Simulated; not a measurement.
## Two states of FeClO

```yaml
crystal:
  lattice:
    - [3.56596, -0.00762, -0.00354]
    - [-0.00762, 3.56137, 0.00963]
    - [-0.00597, 0.01625, 5.98793]
  atoms:
    - { symbol: Fe, position: [0.99399, 0.50167, 0.17487] }
    - { symbol: Fe, position: [0.50625, 0.99740, 0.81383] }
    - { symbol: O, position: [0.00290, 0.99748, 0.00144] }
    - { symbol: O, position: [0.50044, 0.50905, 0.99487] }
    - { symbol: Cl, position: [0.98056, 0.49096, 0.64548] }
    - { symbol: Cl, position: [0.50788, 0.99509, 0.35169] }
```

The numbers come from plane-wave PAW DFT: PBE, with U = 4.12 eV and J = 0.72 eV on Fe d (all-electron-ortho-atomic projectors), 420 eV, 5×5×3 (shifted by 0, 0.5, 0 steps) k points, fermi-dirac occupations (width 0.1 eV). Nothing was relaxed.

State A: Fe1 down, Fe2 up (collinear spin). State B: Fe1 up, Fe2 up, O3 up, O4 up (collinear spin).

**Question.** Compare the two self-consistent states.

**Answer.** State A is lower by 42.1 meV an atom at zero smearing.

```
state  free energy (meV/atom)  largest moment in a small sphere (μB)  net moment (μB/cell)  gap on mesh (eV)  pressure (GPa)  largest force (eV/Å)
    A                     0.0                                   3.76                  0.00              0.78             7.6                  1.37
    B                    41.7                                   3.81                  9.98              0.67             8.8                  1.44
```

Origin: a cell with some sites substituted, so it need not be a known compound. Caveats: an odd or shifted mesh can miss the band edges, so this level's true gap may be smaller; gaps of Fe, Co and Ni magnets come out low on these datasets.

Timing: of two timed runs behind this (inputs of 6 atoms), the shorter took 66 s of wall time and the longer 74 s, on one thread (processor not recorded). The program was a development build.
